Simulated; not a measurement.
A free-standing honeycomb monolayer of GeSi was relaxed with 5 functionals, cell and atoms free, the symmetry of the start kept (meshes: PBE 12×12×1, r2SCAN 6×6×1, PBEsol 6×6×1, LDA 6×6×1, HSE06 6×6×1). The calculation is spin-unpolarised, and the structure need not be a phase that has been made.

The r2SCAN result:
```
Ge Si
1.0
     3.90971    0.00000    0.00000
    -1.95486    3.38591    0.00000
     0.00000    0.00000   24.60000
Ge Si
1 1
Direct
  0.33333 0.66667 0.32290
  0.66667 0.33333 0.34377
```
The sheet repeats along a and b alone.

The sheet's in-plane cell has a = 3.910 Å, b = 3.910 Å (γ = 120.0°), and its outermost atoms lie 0.51 Å apart along the normal. Ge is surrounded by 3 Si at 2.31 Å; Si is surrounded by 3 Ge at 2.31 Å.

(1) How does the cell change with PBEsol?

(2) What lattice does PBE give?

(3) Held at the r2SCAN cell, what mean stress do LDA and PBE find, and does its sign point to their own minimum?

## Answers

(1) a = 3.905 Å; the area differs by -0.2 % from r2SCAN's. Around Ge lie 3 Si at 2.32 Å; around Si lie 3 Ge at 2.32 Å.

(2) a = 3.940 Å; the area differs by +1.6 % from r2SCAN's. Ge is surrounded by 3 Si at 2.35 Å; Si is surrounded by 3 Ge at 2.35 Å.

(3) Yes. LDA -0.72 N/m, and its relaxed area is -1.7 % from r2SCAN's; PBE +0.95 N/m, and its relaxed area is +1.6 % from r2SCAN's. Compression counts positive, so a positive stress asks for a larger cell.

Run times: 7 timed runs behind this (inputs of 2 atoms) took 4 s to 2.7 min of wall time each (median 17 s), on 2 threads of AMD EPYC 7R13 (Zen 3), plus one NVIDIA H100 GPU for 5 of the runs. Of these: LDA single point, 4 s on 2 threads; HSE06 relaxation, 2.7 min on one NVIDIA H100 GPU, with 2 threads. This isn't a like-for-like benchmark. The hosts were shared with other jobs. The program was a development build.
